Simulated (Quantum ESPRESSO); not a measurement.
Runs of Quantum ESPRESSO 7.5 on CuO. The structure is hexagonal, space group P6_3/mmc (No. 194). The conventional cell has a = 3.180 Å, b = 3.180 Å, c = 4.431 Å, α = 90.00°, β = 90.00°, γ = 120.00°. Cu (site symmetry -3m) has 6 O at 2.14 Å and 2 Cu at 2.22 Å as nearest neighbours. Around O (site symmetry -6m2) lie 6 Cu at 2.14 Å. Measurements of this composition are mostly on another form, of space group No. 15.

```tsv
task	level	potentials or basis	cell	cutoff (eV)	most ionic steps	forc conv thr	etot conv thr	ion dynamics	cell dynamics	gap on the mesh (eV)	pressure (GPa)
relaxation of cell and atoms	PBEsol	GBRV 1.5 PBEsol	relaxed to 0.3 kbar	762	40	0.0004 Ry/bohr	1e-05 Ry	bfgs	bfgs	none	0.0
single point	PBE	SSSP 1.3 efficiency PBE	as given	748	-	-	-	-	-	none	5.9
band structure	LDA	GBRV 1.5 LDA	as given	762	-	-	-	-	-	none	(a)
single point	PBE	SSSP 1.3 efficiency PBE	atoms moved at random, drawn with an rms of 0.05 Å	748	-	-	-	-	-	none	6.4
```

Alike in all rows: no spin polarisation; k mesh 10 × 10 × 6; smearing fermi-dirac 0.05 eV.

**Question.** Estimate the missing entries.

**Answer.** (a) -9.4.

Caveats: the run has no spin polarisation; semilocal functionals often make such compounds metallic where correlation or magnetic order opens a gap, which also shifts bond lengths.

A gap of «none» marks a metal or a gap under the smearing width.

The runs don't all hold the same shells in valence.

Wall-clock times with 4 atoms in the input: LDA band structure, 2.2 min on one thread of Arm Neoverse V1; PBE single point (2 runs), 48 s to 3.8 min each on one thread of Intel Xeon at 2.7 GHz; PBEsol cell relaxation, 8.2 min on one thread of Arm Neoverse V1. Launch command of the longest: `OMP_NUM_THREADS=1 pw.x -in pw.in > pw.out`. Each time covers all that its run computed. The hosts were shared with other jobs.
